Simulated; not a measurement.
The elements of this relaxed trial crystal are hidden behind letters.

```
lattice vectors (Å)
   4.3051    0.0000    0.0000
   0.0000    4.3051    0.0000
   0.0000    0.0000   18.2403
fractional positions
X 0.5000 0.5000 0.5000
Z 0.0000 0.0000 0.0000
Z 0.5000 0.5000 0.1648
Z 0.0000 0.0000 0.3291
Z 0.0000 0.0000 0.6709
Z 0.5000 0.5000 0.8352
Q 0.0000 0.0000 0.1657
Q 0.5000 0.5000 0.3270
Q 0.0000 0.0000 0.5000
Q 0.5000 0.5000 0.6730
Q 0.0000 0.0000 0.8343
Q 0.5000 0.5000 0.0000
```

These are results of DFT PBE, scalar-relativistic, plane waves, PAW, not measurements. The final run on the 12-atom cell used 420 eV, a Γ-centred 10×10×2 mesh, 0.10 eV smearing and no spin polarisation.

```
Space group                                 : P4/mmm (No. 123)
Conventional cell                           : a = 4.305 Å, c = 18.240 Å
Volume per atom                             : 28.17 Å³
Density                                     : 6.13 g/cm³
Formation energy                            : −0.09 eV/atom
Gap on the 10×10×2 mesh of the 12-atom cell : 0 eV (the bands meet within 0.015 eV)
```

Energies are uncorrected and count from the elements' standard states at the same level.

Question: X is a p-block element of period 5, Z is a p-block element of period 4 and Q is a p-block element of period 5. Which elements are they?

Answer: X = Sn, Z = Ge, Q = Te, so the formula is SnGe5Te6. Density times volume gives a mean mass of 6.13 × 28.17/1.6605 = 104.0 u per atom, and this set has 104.0 u. Sn is surrounded by 6 Te at 3.04–3.16 Å; Ge on a site of symmetry 4/mmm has 6 Te at 3.02–3.04 Å; Te on a site of symmetry 4mm is surrounded by 6 Ge at 2.98–3.04 Å; 5 more sites not described. Other sets within the hints have nearly the same mass, so mass alone doesn't settle it; this one was computed.

Spin–orbit coupling, which can matter for Te, is left out. The zero gap may come from the functional, which often closes small gaps. Symmetry constrained the relaxation, so the result can be a saddle point.

Wall-clock times with 12 atoms in the input, where recorded: PBE single point, 28 s; PBE cell relaxation (3 runs), 2 to 13 min each. They ran on one thread of Intel Xeon at 2.5 GHz (Skylake/Cascade Lake). Launch command: `dft run input.yaml --threads 1 --pin off --max-ram 2560MiB --backend cpu --events-out ev --progress --plain --runs-dir out`. Each time covers all that its run computed. The hosts were shared, so the times are rough. The program was a development build.
